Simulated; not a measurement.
**Si$_{5}$Ge$_{2}$ (R32) at 2 levels of theory**

One geometry, relaxed with PBE; plane waves with PAW potentials, scalar-relativistic. No spin polarisation. Gaps are the least over mesh and band path; pressure is positive in compression.

Space group R32:H (No. 155). a = 6.578 Å, b = 6.578 Å, c = 13.080 Å, α = 90.00°, β = 90.00°, γ = 120.00°
```
atom  site  symmetry       x       y       z
  Si    6c        3. 0.3333  0.6667  0.7810
  Si    9d        .2  0.7196  0.7196  0.0000
  Ge    6c        3. 0.3333  0.6667  0.3664
```

```csv
level,cutoff (eV),k mesh,gap (eV),pressure (GPa)
PBE,420,6×6×6,0.68,0.0
```

What comes out on the same cell with PBEsol?

| level | cutoff (eV) | k mesh | gap (eV) | pressure (GPa) |
| --- | --- | --- | --- | --- |
| PBEsol | 420 | 6×6×6 | 0.61 | -1.9 |

The structure comes from a generated guess; another structure or a mixture of phases may lie lower.

Cost: 4 of the runs behind this (inputs of 7 atoms) took 81 s to 6 min of wall time each, on one thread of Intel Xeon at 2.5 GHz (Skylake/Cascade Lake). The hosts were shared, and the program was a development build.
